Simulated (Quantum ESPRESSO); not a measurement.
# IrSe2 (I-42d) in Quantum ESPRESSO: reference runs

Reference runs on IrSe2: the cell as given.

All numbers are computed with Quantum ESPRESSO 7.5; they aren't measurements. Logs are shortened: lines on timing, memory, paths and dates and some standing lists are left out, and cuts for length are marked.

## 1. Starting point

Symmetry: I-42d, No. 122, tetragonal system. Conventional cell: a = 5.804 Å, b = 5.804 Å, c = 9.620 Å, α = 90.00°, β = 90.00°, γ = 90.00°. Ir (site symmetry -4) has 4 Se at 2.36 Å as nearest neighbours. Around Se (site symmetry 2) lie 2 Ir at 2.36 Å.

The cell was built by a generator and needn't be a form met in nature.

## 2. Single point, PBE

The input, pw.in:

```
&CONTROL
  calculation = 'scf'
  prefix = 'pwscf'
  outdir = './tmp'
  pseudo_dir = './pseudo'
  tprnfor = .true.
  tstress = .true.
  disk_io = 'low'
/
&SYSTEM
  ibrav = 0
  nat = 6
  ntyp = 2
  ecutwfc = 55
  ecutrho = 440
  nbnd = 37
  occupations = 'smearing'
  smearing = 'fd'
  degauss = 0.00367493
/
&ELECTRONS
  conv_thr = 1.2d-09
  electron_maxstep = 120
  mixing_beta = 0.5
/
ATOMIC_SPECIES
Ir   192.2170 Ir_pbe_v1.2.uspp.F.UPF
Se    78.9710 Se_pbe_v1.uspp.F.UPF
CELL_PARAMETERS angstrom
  -2.9021802000    2.9021802000    4.8099083400
   2.9021802000   -2.9021802000    4.8099083400
   2.9021802000    2.9021802000   -4.8099083400
ATOMIC_POSITIONS crystal
Ir     0.7500000000    0.2500000000    0.5000000000
Ir     0.0000000000    0.0000000000    0.0000000000
Se     0.8750000000    0.8802620200    0.5052620200
Se     0.1197379800    0.6250000000    0.9947379800
Se     0.3750000000    0.3697379800    0.4947379800
Se     0.6302620200    0.1250000000    0.0052620200
K_POINTS automatic
7 7 7 0 0 0
```

The input, pp_density.in:

```
&INPUTPP
  prefix = 'pwscf'
  outdir = './tmp'
  filplot = 'density.dat'
  plot_num = 0
/
&PLOT
  nfile = 1
  filepp(1) = 'density.dat'
  iflag = 3
  output_format = 6
  fileout = 'density.cube'
/
```

The input, pp_potential.in:

```
&INPUTPP
  prefix = 'pwscf'
  outdir = './tmp'
  filplot = 'potential.dat'
  plot_num = 11
/
&PLOT
  nfile = 1
  filepp(1) = 'potential.dat'
  iflag = 3
  output_format = 6
  fileout = 'potential.cube'
/
```

Potentials or basis: SSSP 1.3 efficiency PBE.

Command:

```
$ OMP_NUM_THREADS=1 pw.x -in pw.in > pw.out
$ OMP_NUM_THREADS=1 pp.x -in pp_density.in > pp_density.out
$ OMP_NUM_THREADS=1 pp.x -in pp_potential.in > pp_potential.out
```

pw.out:

```text
This program is part of the open-source Quantum ESPRESSO suite
     for quantum simulation of materials; please cite
[... 9 lines left out ...]
     --------------------
     sticks:   dense  smooth     PW     G-vecs:    dense   smooth      PW
     Sum        4923    2459    705               170369    60155    9195

     Using Slab Decomposition

     bravais-lattice index     =            0
     lattice parameter (alat)  =      11.9488  a.u.
     unit-cell volume          =    1093.5588 (a.u.)^3
     number of atoms/cell      =            6
     number of atomic types    =            2
     number of electrons       =        54.00
     number of Kohn-Sham states=           37
     kinetic-energy cutoff     =      55.0000  Ry
     charge density cutoff     =     440.0000  Ry
     scf convergence threshold =      1.2E-09
     mixing beta               =       0.5000
     number of iterations used =            8  plain     mixing
     Exchange-correlation= SLA  PW   PBE  PBE
                           (   1   4   3   4   0   0   0)

     celldm(1)=  11.948767  celldm(2)=   0.000000  celldm(3)=   0.000000
     celldm(4)=   0.000000  celldm(5)=   0.000000  celldm(6)=   0.000000

     crystal axes: (cart. coord. in units of alat)
               a(1) = (  -0.458987   0.458987   0.760699 )
               a(2) = (   0.458987  -0.458987   0.760699 )
               a(3) = (   0.458987   0.458987  -0.760699 )

     reciprocal axes: (cart. coord. in units 2 pi/alat)
               b(1) = ( -0.000000  1.089356  0.657291 )
               b(2) = (  1.089356 -0.000000  0.657291 )
               b(3) = (  1.089356  1.089356  0.000000 )

     PseudoPot. # 1 for Ir read from file:
     Ir_pbe_v1.2.uspp.F.UPF
     Pseudo is Ultrasoft + core correction, Zval = 15.0
     Generated by new atomic code, or converted to UPF format
     Using radial grid of  983 points,  7 beta functions with:
                l(1) =   0
                l(2) =   0
                l(3) =   1
                l(4) =   1
                l(5) =   1
                l(6) =   2
                l(7) =   2
     Q(r) pseudized with  8 coefficients,  rinner =    1.400   1.400   1.400
                                                       1.400   1.400

     PseudoPot. # 2 for Se read from file:
     Se_pbe_v1.uspp.F.UPF
     Pseudo is Ultrasoft + core correction, Zval =  6.0
     Generated by new atomic code, or converted to UPF format
     Using radial grid of  877 points,  6 beta functions with:
                l(1) =   0
                l(2) =   0
                l(3) =   1
                l(4) =   1
                l(5) =   2
                l(6) =   2
     Q(r) pseudized with  8 coefficients,  rinner =    1.300   1.300   1.300
                                                       1.300   1.300

     atomic species   valence    mass     pseudopotential
     Ir               15.00   192.21700     Ir( 1.00)
     Se                6.00    78.97100     Se( 1.00)

      8 Sym. Ops. (no inversion) found ( 4 have fractional translation)

   Cartesian axes

     site n.     atom                  positions (alat units)
         1        Ir     tau(   1) = (   0.0000000   0.4589868   0.3803493  )
         2        Ir     tau(   2) = (   0.0000000   0.0000000   0.0000000  )
         3        Se     tau(   3) = (   0.2343238   0.2294934   0.9508732  )
         4        Se     tau(   4) = (   0.6884802   0.2246630  -0.1901746  )
         5        Se     tau(   5) = (   0.2246630   0.2294934   0.1901746  )
         6        Se     tau(   6) = (  -0.2294934   0.2343238   0.5705239  )

     number of k points=    40  Fermi-Dirac smearing, width (Ry)=  0.0037
                       cart. coord. in units 2pi/alat
        k(    1) = (   0.0000000   0.0000000   0.0000000), wk =   0.0058309
        k(    2) = (   0.1556223   0.1556223   0.0000000), wk =   0.0233236
        k(    3) = (   0.3112446   0.3112446   0.0000000), wk =   0.0233236
        k(    4) = (   0.4668669   0.4668669   0.0000000), wk =   0.0233236
        k(    5) = (   0.1556223  -0.0000000   0.0938987), wk =   0.0466472
        k(    6) = (   0.3112446   0.1556223   0.0938987), wk =   0.0932945
[... 32 lines left out ...]
        k(   39) = (  -0.0000000  -0.0000000   0.5633919), wk =   0.0116618
        k(   40) = (  -0.0000000   0.9337337  -0.0000000), wk =   0.0233236

     Dense  grid:   170369 G-vectors     FFT dimensions: (  80,  80,  80)

     Smooth grid:    60155 G-vectors     FFT dimensions: (  60,  60,  60)

     Initial potential from superposition of free atoms

     starting charge      52.9997, renormalised to      54.0000

     negative rho (up, down):  7.356E-01 0.000E+00
     Starting wfcs are   40 randomized atomic wfcs

     Self-consistent Calculation

     iteration #  1     ecut=    55.00 Ry     beta= 0.50
     Davidson diagonalization with overlap
     ethr =  1.00E-02,  avg # of iterations =  5.1

     negative rho (up, down):  6.267E-01 0.000E+00

     total energy              =    -535.94806013 Ry
     estimated scf accuracy    <       4.01522336 Ry

     iteration #  2     ecut=    55.00 Ry     beta= 0.50
     Davidson diagonalization with overlap
     ethr =  7.44E-03,  avg # of iterations =  2.0

     negative rho (up, down):  6.601E-01 0.000E+00

     total energy              =    -536.87588632 Ry
     estimated scf accuracy    <       8.61888971 Ry

     iteration #  3     ecut=    55.00 Ry     beta= 0.50
     Davidson diagonalization with overlap
     ethr =  7.44E-03,  avg # of iterations =  2.0

     negative rho (up, down):  6.473E-01 0.000E+00

     total energy              =    -537.90554533 Ry
     estimated scf accuracy    <       0.04880628 Ry

     iteration #  4     ecut=    55.00 Ry     beta= 0.50
     Davidson diagonalization with overlap
     ethr =  9.04E-05,  avg # of iterations =  4.5

     negative rho (up, down):  6.430E-01 0.000E+00

     total energy              =    -537.91587678 Ry
     estimated scf accuracy    <       0.03104643 Ry

     iteration #  5     ecut=    55.00 Ry     beta= 0.50
     Davidson diagonalization with overlap
     ethr =  5.75E-05,  avg # of iterations =  2.0

     negative rho (up, down):  6.423E-01 0.000E+00

     total energy              =    -537.92255603 Ry
     estimated scf accuracy    <       0.00720045 Ry
[... 28 lines left out ...]
     iteration #  9     ecut=    55.00 Ry     beta= 0.50
     Davidson diagonalization with overlap
     ethr =  7.71E-09,  avg # of iterations =  2.0

     negative rho (up, down):  6.428E-01 0.000E+00

     total energy              =    -537.92350919 Ry
     estimated scf accuracy    <       0.00000011 Ry

     iteration # 10     ecut=    55.00 Ry     beta= 0.50
     Davidson diagonalization with overlap
     ethr =  2.12E-10,  avg # of iterations =  6.7

     negative rho (up, down):  6.427E-01 0.000E+00

     total energy              =    -537.92350935 Ry
     estimated scf accuracy    <       0.00000004 Ry

     iteration # 11     ecut=    55.00 Ry     beta= 0.50
     Davidson diagonalization with overlap
     ethr =  6.93E-11,  avg # of iterations =  1.1

     negative rho (up, down):  6.427E-01 0.000E+00

     total energy              =    -537.92350935 Ry
     estimated scf accuracy    <          2.9E-09 Ry

     iteration # 12     ecut=    55.00 Ry     beta= 0.50
     Davidson diagonalization with overlap
     ethr =  5.45E-12,  avg # of iterations =  4.0

     negative rho (up, down):  6.427E-01 0.000E+00

     End of self-consistent calculation

          k = 0.0000 0.0000 0.0000 (  7497 PWs)   bands (ev):

   -42.5645 -42.5645 -42.5583 -42.5583 -42.4246 -42.4158  -7.3724  -6.2614
    -6.2614  -6.1257   1.0546   1.3530   2.0473   2.2135   2.2135   2.7023
     2.8925   2.9659   3.2415   3.2415   4.2191   4.2191   4.3133   4.6205
     5.6678   5.6678   6.3366   6.3566   6.4928   8.9612   8.9612   9.3248
     9.9669  11.7339  12.0713  14.9643  14.9643

          k = 0.1556 0.1556 0.0000 (  7517 PWs)   bands (ev):

   -42.5642 -42.5642 -42.5586 -42.5586 -42.4242 -42.4162  -7.2889  -6.3097
    -6.2968  -6.1424   1.1044   1.3977   2.0675   2.0872   2.2257   2.5860
     2.6347   2.8900   3.1942   3.3988   4.0526   4.1697   4.6515   4.9593
     5.3259   5.6335   6.5504   6.5929   6.8505   8.4558   8.8457   9.1001
    10.6656  11.9492  12.5653  14.5364  14.8715

          k = 0.3112 0.3112 0.0000 (  7532 PWs)   bands (ev):

   -42.5634 -42.5633 -42.5595 -42.5594 -42.4229 -42.4174  -7.0628  -6.4112
    -6.3730  -6.2229   1.1743   1.4887   1.8054   2.0091   2.2881   2.2949
     2.4399   2.7902   3.2377   3.5313   3.8379   4.1531   4.6381   5.0720
     5.7145   6.1389   6.8603   6.8613   7.5029   8.0903   8.5292   8.5956
    11.7728  12.2308  13.1909  13.2646  13.9373

          k = 0.4669 0.4669 0.0000 (  7558 PWs)   bands (ev):

   -42.5622 -42.5621 -42.5609 -42.5607 -42.4211 -42.4191  -6.7674  -6.5310
    -6.4235  -6.3684   1.2154   1.3670   1.7366   1.8681   2.1915   2.2283
     2.6118   2.7092   3.2551   3.3941   3.8635   4.0894   4.6762   4.8742
     6.3315   6.5883   7.1207   7.2952   8.0507   8.0948   8.1062   8.2787
    11.6633  11.8056  13.0114  13.2847  14.2413

          k = 0.1556-0.0000 0.0939 (  7504 PWs)   bands (ev):

   -42.5646 -42.5642 -42.5586 -42.5581 -42.4243 -42.4161  -7.3156  -6.2930
    -6.2768  -6.1457   1.0637   1.3484   1.9875   2.1467   2.2027   2.6161
     2.7497   3.0401   3.2127   3.3042   4.0953   4.3360   4.4750   4.8798
     5.4981   5.5594   6.4397   6.4766   6.7828   8.5922   8.8212   9.2103
    10.4964  11.9764  12.2554  14.5441  14.6997

          k = 0.3112 0.1556 0.0939 (  7531 PWs)   bands (ev):

   -42.5644 -42.5633 -42.5596 -42.5584 -42.4234 -42.4169  -7.1596  -6.3830
    -6.3345  -6.1808   1.1270   1.4386   1.8944   2.0635   2.2148   2.3638
     2.5763   2.8308   3.2307   3.5128   3.9985   4.2045   4.6781   5.1245
     5.4641   5.7300   6.7287   6.7546   7.2565   8.1029   8.5946   8.9174
    11.3282  12.2776  13.1390  13.8429  14.1669
[... 243 lines left out ...]
   -42.5651 -42.5627 -42.5602 -42.5577 -42.4219 -42.4184  -6.8511  -6.5647
    -6.4526  -6.2136   1.0128   1.3217   1.7027   1.8859   2.1236   2.2138
     2.5066   2.9856   3.1710   4.0620   4.1258   4.7444   4.7543   5.2284
     5.2917   6.0201   6.5870   6.9053   7.3286   8.1359   8.1421   8.7802
    12.2204  13.0554  13.1543  13.8148  14.1391

          k = 0.1556 0.7781-0.0000 (  7539 PWs)   bands (ev):

   -42.5650 -42.5641 -42.5587 -42.5578 -42.4208 -42.4196  -6.7267  -6.6576
    -6.4081  -6.2855   0.9470   1.0490   1.7437   1.7849   2.1278   2.1851
     2.6368   2.7996   3.5812   3.9265   4.4403   4.6277   4.8624   5.0320
     5.7733   6.2093   6.5538   6.9420   7.3355   7.8562   8.3280   8.5405
    12.3516  12.5248  12.9454  13.5781  13.8432

          k =-0.0000-0.0000 0.5634 (  7550 PWs)   bands (ev):

   -42.5655 -42.5655 -42.5573 -42.5573 -42.4212 -42.4193  -6.8934  -6.6132
    -6.2707  -6.2707   0.7661   0.8215   1.6177   1.7845   2.2500   2.2500
     2.6866   2.6866   3.9417   4.1898   4.8477   4.9884   4.9884   4.9972
     5.5410   5.6930   6.7157   6.7157   7.7508   7.7508   7.9684   8.3094
    12.2853  12.5956  12.8723  12.8723  12.9739

          k =-0.0000 0.9337-0.0000 (  7543 PWs)   bands (ev):

   -42.5655 -42.5652 -42.5576 -42.5573 -42.4204 -42.4200  -6.7462  -6.7297
    -6.3176  -6.2640   0.8100   0.8445   1.6893   1.7007   2.2192   2.2527
     2.6473   2.7068   3.9231   4.0862   4.7824   4.9425   4.9684   5.1007
     5.5390   5.8192   6.6768   6.9051   7.4041   7.6743   8.2505   8.3353
    12.5349  12.6691  12.7556  12.9239  13.0961

     the Fermi energy is     6.8263 ev

!    total energy              =    -537.92350935 Ry
     estimated scf accuracy    <          2.1E-11 Ry
     smearing contrib. (-TS)   =      -0.00385554 Ry
     internal energy E=F+TS    =    -537.91965381 Ry

     The total energy is F=E-TS. E is the sum of the following terms:
     one-electron contribution =    -200.19104770 Ry
     hartree contribution      =     121.64931901 Ry
     xc contribution           =    -219.23207456 Ry
     ewald contribution        =    -240.14585056 Ry

     convergence has been achieved in  12 iterations

     negative rho (up, down):  6.427E-01 0.000E+00

     Forces acting on atoms (cartesian axes, Ry/au):

     atom    1 type  1   force =    -0.00000000    0.00000000   -0.00000000
     atom    2 type  1   force =    -0.00000000    0.00000000    0.00000000
     atom    3 type  2   force =     0.00499445    0.00000000    0.00000000
     atom    4 type  2   force =     0.00000000   -0.00499445    0.00000000
     atom    5 type  2   force =    -0.00499445    0.00000000   -0.00000000
     atom    6 type  2   force =    -0.00000000    0.00499445   -0.00000000

     Total force =     0.009989     Total SCF correction =     0.000003

     Computing stress (Cartesian axis) and pressure

     negative rho (up, down):  6.427E-01 0.000E+00
          total   stress  (Ry/bohr**3)                   (kbar)     P=       -5.23
  -0.00005530   0.00000000  -0.00000000           -8.14        0.00       -0.00
   0.00000000  -0.00005530  -0.00000000            0.00       -8.14       -0.00
   0.00000000   0.00000000   0.00000398            0.00        0.00        0.59

=------------------------------------------------------------------------------=
   JOB DONE.
=------------------------------------------------------------------------------=
```

Wall time 3.5 min (1 thread of AMD EPYC 9R14 (Zen 4), shared host); peak memory 0.94 GiB.

Results:

```yaml
Free_energy: -7318.8222 eV
Pressure: -0.5 GPa
Largest_force: 0.128 eV/Å
Band_gap_on_the_k_mesh: none (metal or under the smearing width)
```

Forces on the atoms (eV/Å):
```
Ir   0.000  0.000  0.000
Ir   0.000  0.000  0.000
Se   0.128  0.000  0.000
Se   0.000 -0.128  0.000
Se  -0.128  0.000  0.000
Se   0.000  0.128  0.000
```
